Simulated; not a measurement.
Vibrational response of Sn$_{3}$GeO$_{8}$

Theory: DFT PBE, scalar-relativistic, plane waves, PAW. Cutoff 420 eV, 6×6×6 k-points (Γ-centred), fixed occupations. No spin polarisation. Phonons by linear response, acoustic sum rule imposed.

Equilibrium structure at this level:
```xyz
12
Lattice="3.5484 2.0487 2.9879 -3.5484 2.0487 2.9879 0.0000 -4.0973 2.9879" Properties=species:S:1:pos:R:3 pbc="T T T"
Sn    1.7742    1.0243    1.4940
Sn   -1.7742    1.0243    1.4940
Sn    0.0000   -2.0487    1.4940
Ge    0.0000    0.0000    4.4819
O     1.6575   -0.3178    5.4680
O     0.0000    0.0000    1.3301
O    -0.5535    1.5943    5.4680
O    -1.1040   -1.2765    5.4680
O    -1.6575    0.3178    3.4957
O     0.0000    0.0000    7.6336
O     0.5535   -1.5943    3.4957
O     1.1040    1.2765    3.4957
```

The cell was found from a structure generator's guess, not taken from experiment. Spin–orbit coupling is left out, which matters for heavy elements. The run warned that its linear response isn't converged on this k mesh, so dielectric tensors, Born charges and infrared intensities are rough, and the frequencies may be too.

(1) Is this structure stable against zone-centre distortions?

(2) List the optical modes at Γ without the LO field (i marks imaginary ones).

Answers

(1) Yes, at Γ: no optical mode is imaginary. Strains and other wave vectors aren't tested by this run.

(2)
| frequency (cm⁻¹) | degeneracy | IR intensity of the level ((D/Å)²/amu) |
| --- | --- | --- |
| 88 | 2 | 13.15 |
| 116 | 1 | 0.98 |
| 165 | 2 | 0.28 |
| 195 | 1 | 21.44 |
| 205 | 1 | 0.20 |
| 219 | 2 | 32.03 |
| 242 | 1 | 0.00 |
| 302 | 2 | 4.22 |
| 303 | 2 | 0.00 |
| 308 | 1 | 0.07 |
| 337 | 1 | 0.20 |
| 340 | 1 | 0.00 |
| 403 | 2 | 0.00 |
| 414 | 1 | 49.49 |
| 420 | 2 | 92.31 |
| 519 | 2 | 0.00 |
| 523 | 1 | 0.00 |
| 573 | 1 | 4.10 |
| 603 | 2 | 4.27 |
| 620 | 2 | 0.00 |
| 634 | 2 | 12.89 |
| 638 | 1 | 0.00 |

The PBE phonon run behind this needed 60 min of wall time on one thread of Intel Xeon at 2.7 GHz, with a peak memory of 2.1 GiB. Launch command: `dft run input.yaml --threads 1 --pin off --max-ram 2560MiB --backend cpu --events-out ev --progress --plain --runs-dir out`. The host was shared, and the program was a development build.
